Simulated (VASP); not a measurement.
Set up this calculation in VASP 6.6.1, as the native input.

```
Task                   : relaxation of the atoms
Functional             : PBE
Dispersion             : D3(BJ)
Potentials or basis    : VASP PAW PBE potentials, release 64 (F)
Cutoff                 : 520 eV
k mesh                 : 1 × 1 × 1
Occupations            : gaussian, width 0.02 eV
Spin                   : no spin polarisation
Further INCAR settings : ALGO = Normal; EDIFF = 1e-07; ISYM = 0; IBRION = 2; EDIFFG = -0.005; NSW = 90
```

The structure of F2 lies in POSCAR:

```
F
1.0
   10.0000000000      0.0000000000      0.0000000000
    0.0000000000     10.5000000000      0.0000000000
    0.0000000000      0.0000000000     11.0000000000
F
2
Direct
    0.5000000000      0.5000000000      0.4359090900
    0.5000000000      0.5000000000      0.5640909100
```

The input as run:

INCAR

```
ALGO     = Normal         # electronic algorithm
EDIFF    = 1E-7           # SCF threshold, eV
EDIFFG   = -0.005         # ionic threshold
ENCUT    = 520            # plane-wave cutoff, eV
GGA      = PE             # functional
IBRION   = 2              # ionic algorithm
ISIF     = 2              # what is computed and relaxed
ISMEAR   = 0              # smearing method
ISYM     = 0            
IVDW     = 12             # dispersion correction
LASPH    = True           # aspherical terms in the spheres
LCHARG   = False          # write CHGCAR
LREAL    = False          # projectors in reciprocal space
LWAVE    = False          # write WAVECAR
NELM     = 100            # most SCF steps
NSW      = 90             # ionic steps
PREC     = Accurate       # precision mode
SIGMA    = 0.02           # smearing width, eV
```

KPOINTS

```
k-points
0
Gamma
  1 1 1
```

Potentials or basis: VASP PAW PBE potentials, release 64 (F).

Run with:

```bash
$ cat potpaw_PBE.64/F/POTCAR > POTCAR
$ mpirun -np 1 vasp_std > vasp.out
```

It gave:

```
Energy gained by relaxing       : 1.9 meV/atom
Ionic steps                     : 3
Gap between the frontier levels : 3.41 eV
Dispersion energy per atom      : -0.002 eV
```

It took 2.4 min on 1 thread of Intel(R) Xeon(R) 6975P-C (Granite Rapids), on a shared host, peak memory 1 GiB.
